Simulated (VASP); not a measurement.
The system is ZrCu.

```xyz
2
Lattice="0.0000 2.5109 2.6992 2.4731 0.0000 2.6992 2.4731 2.5109 0.0000" Properties=species:S:1:pos:R:3 pbc="T T T"
Zr    2.4731    2.5109    2.6992
Cu    0.0000    0.0000    0.0000
```

The cell was built by a generator and needn't be a form met in nature.

* Program: VASP 6.6.1
* Task: relaxation of cell and atoms
* Functional: PBE
* Potentials or basis: VASP PAW PBE potentials, release 64 (Zr_sv, Cu)
* Cutoff: 600 eV
* k mesh: 9 × 9 × 9
* Occupations: methfessel-paxton, width 0.1 eV
* Spin: no spin polarisation

At the start: pressure 21.5 GPa; volume 16.76 Å³/atom.

**Question.** How do energy, volume and symmetry change on relaxing?

**Answer.** Over 8 steps the energy falls by 201.4 meV/atom and the volume is 19.40 Å³/atom (+15.7 %); space group Fm-3m (No. 225, to 0.05 Å).

Step by step:
```csv
step,energy change (eV),largest force (eV/Å),pressure (GPa),volume (Å³)
1,0.0000,0.0000,21.49,33.52
2,-0.1148,0.0000,-11.89,45.54
3,-0.3883,0.0000,-1.42,39.33
4,-0.3885,0.0000,-0.95,39.19
5,-0.4021,0.0000,0.08,38.77
6,-0.4026,0.0000,0.38,38.67
7,-0.4026,0.0000,-0.24,38.89
8,-0.4027,0.0000,-0.02,38.79
```

Final structure:
```cif
data_structure
_symmetry_space_group_name_H-M 'P 1'
_symmetry_Int_Tables_number 1
_cell_length_a 3.8003
_cell_length_b 3.8002
_cell_length_c 3.7988
_cell_angle_alpha 60.015
_cell_angle_beta 60.011
_cell_angle_gamma 59.974
_cell_volume 38.79
loop_
_atom_site_label
_atom_site_type_symbol
_atom_site_fract_x
_atom_site_fract_y
_atom_site_fract_z
_atom_site_occupancy
Zr1 Zr 0.50000 0.50000 0.50000 1
Cu1 Cu 0.00000 0.00000 0.00000 1
```

Caveat: the volume moved by over 15 % at a fixed basis, so the end points are rough.

The PBE cell relaxation behind this (2 atoms in its input) took 4.9 min of wall time on one MPI rank of AMD EPYC 9R45 (Zen 5). The command was `mpirun -np 1 vasp_std > vasp.out`. The host was shared with other jobs.
